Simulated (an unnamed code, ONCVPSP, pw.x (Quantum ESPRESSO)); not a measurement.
# tungsten (W): does the ONCV potential hold in the solid?

* Element: tungsten
* Generator: ONCVPSP 4.0.1.1 (patched build)
* Type: optimised norm-conserving Vanderbilt (ONCV)
* Functional: PBEsol
* Relativity: scalar-relativistic
* Frozen core: [Kr] 4d10 4f14
* Valence charge: 14
* Reference configuration: 5s2 5p6 5d4 6s2
* Partial waves: 5s+6s: rc 1.75 bohr, ncon 4, nbas 8, qcut 9 1/bohr, 2 projectors; 5p: rc 1.50 bohr, ncon 3, nbas 6, qcut 8.4 1/bohr, 3 projectors, debl 3.4 Ha; 5d: rc 1.90 bohr, ncon 4, nbas 8, qcut 5.9 1/bohr, 1 projector
* Local potential: polynomial inside 0.95 bohr (lpopt 5, dvloc0 6 Ha)
* Core correction: Teter function, fcfact 5, rcfact 1.55

Crystal test: fcc W in pw.x 7.5, no spin, 14³ k-points, Fermi–Dirac smearing 0.01 Ry, cutoffs 70/280 Ry. The lattice is a test structure that the element need not adopt, and mesh and smearing are coarse.

pw.x input:

```
&control
  calculation='scf', prefix='x', pseudo_dir='./', outdir='./tmp', tstress=.true., disk_io='none'
/
&system
  ibrav=0, nat=1, ntyp=1, ecutwfc=70, ecutrho=280, nbnd=15,
  occupations='smearing', smearing='fd', degauss=0.01
/
&electrons
  conv_thr=1e-09, mixing_beta=0.4, electron_maxstep=70
/
ATOMIC_SPECIES
W 1.0 W.UPF
CELL_PARAMETERS angstrom
  0.00000000 1.99979164 1.99979164
  1.99979164 0.00000000 1.99979164
  1.99979164 1.99979164 0.00000000
ATOMIC_POSITIONS crystal
W 0.0000 0.0000 0.0000
K_POINTS automatic
14 14 14 0 0 0
```

```bash
pw.x < W.scf.in > W.scf.out
```

Q: How does the run end?

A: It converges; the pressure is -3.76 GPa against 0.14 GPa from all-electron LAPW.  The log shows:

```
     number of electrons       =        14.00
     number of Kohn-Sham states=           15
     kinetic-energy cutoff     =      70.0000  Ry
     charge density cutoff     =     280.0000  Ry
     scf convergence threshold =      1.0E-09
     Exchange-correlation= PBESOL
     number of k points=   104  Fermi-Dirac smearing, width (Ry)=  0.0100
     iteration #  1     ecut=    70.00 Ry     beta= 0.40
     total energy              =    -158.47513705 Ry
     estimated scf accuracy    <       0.03776356 Ry
     iteration #  2     ecut=    70.00 Ry     beta= 0.40
     total energy              =    -158.47571230 Ry
     estimated scf accuracy    <       0.00525138 Ry
     iteration #  3     ecut=    70.00 Ry     beta= 0.40
     total energy              =    -158.47640199 Ry
     estimated scf accuracy    <       0.00027838 Ry
     iteration #  4     ecut=    70.00 Ry     beta= 0.40
     total energy              =    -158.47642265 Ry
     estimated scf accuracy    <       0.00000380 Ry
     iteration #  5     ecut=    70.00 Ry     beta= 0.40
     total energy              =    -158.47642473 Ry
     estimated scf accuracy    <       0.00000029 Ry
     iteration #  6     ecut=    70.00 Ry     beta= 0.40
     total energy              =    -158.47642478 Ry
     estimated scf accuracy    <          3.2E-09 Ry
     iteration #  7     ecut=    70.00 Ry     beta= 0.40
     the Fermi energy is    21.6624 ev
!    total energy              =    -158.47642478 Ry
     estimated scf accuracy    <          4.8E-10 Ry
     smearing contrib. (-TS)   =      -0.00513099 Ry
     The total energy is F=E-TS. E is the sum of the following terms:
     one-electron contribution =     -14.50606829 Ry
     hartree contribution      =      16.10300944 Ry
     xc contribution           =     -41.17182659 Ry
     ewald contribution        =    -118.89640834 Ry
     convergence has been achieved in   7 iterations
          total   stress  (Ry/bohr**3)                   (kbar)     P=      -37.60
     Message from routine punch:
     Nothing written, as per user request (disk_io='none')
```

Timing: one of the runs behind this, made with ONCVPSP, took 3.9 s (wall time) on one thread of AMD EPYC 9R45. Launch command: `oncvpsp.x < W.dat > W.out`. The host was shared with other jobs, which can slow a run.
